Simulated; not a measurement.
# A strain series on K₂Se (antifluorite): xy shear, engineering strain (angle)

K₂Se in the antifluorite structure, relaxed with r2SCAN, then strained (xy shear, engineering strain (angle); angles, axes as in the cell below) with the atoms relaxed again within the symmetry that is left. The symmetry is Fm-3m (No. 225, cubic); conventional cell a = 7.681 Å, 37.76 Å³ an atom. Around Se lie 8 K at 3.33 Å; around K lie 4 Se at 3.33 Å. (Simulation; spin polarisation is off.)

```yaml
crystal:
  lattice:
    - [0.00000, 3.84050, 3.84050]
    - [3.84050, 0.00000, 3.84050]
    - [3.84050, 3.84050, 0.00000]
  atoms:
    - { symbol: Se, position: [0.00000, 0.00000, 0.00000] }
    - { symbol: K, position: [0.25000, 0.25000, 0.25000] }
    - { symbol: K, position: [0.75000, 0.75000, 0.75000] }
```

Gaps are the least over each mesh (PBE 6×6×6, r2SCAN 6×6×6, HSE06 4×4×4 when unstrained) and the special points, which keep their unstrained names; stress is the change from the unstrained cell, compression positive.

```tsv
strain (%)	gap, PBE (eV)	gap, r2SCAN (eV)	gap, HSE06 (eV)	edges, HSE06	xy stress, r2SCAN (GPa)	energy rise, r2SCAN (meV/atom)
-4.31	2.101	2.496	2.960	X → Γ	+0.35	1.8
-2.45	2.123	2.518	–	–	+0.20	0.6
-2.31	2.125	2.520	2.984	X → Γ	+0.19	0.5
0.0	2.149	2.544	3.008	X → Γ	0.00	0.0
+2.5	2.123	2.518	2.981	X → Γ	-0.20	0.6
+3.95	2.106	2.501	2.964	X → Γ	-0.32	1.5
```

The runs are scalar-relativistic, without spin-orbit coupling.

The meshes of the hybrids are coarse, so their gaps aren't converged to the digits shown.

Wall times with 3 atoms in the input: PBE single point (6 runs), 0.85 to 5 s each; r2SCAN single point (6 runs), 2.7 to 11 s each; HSE06 single point (5 runs), 25 to 95 s each. They ran on 4 threads of Arm Neoverse V2 or Intel Xeon Platinum 8488C (Sapphire Rapids), where recorded. Each time covers all that its run computed. Some hosts were shared, and the program was a development build.
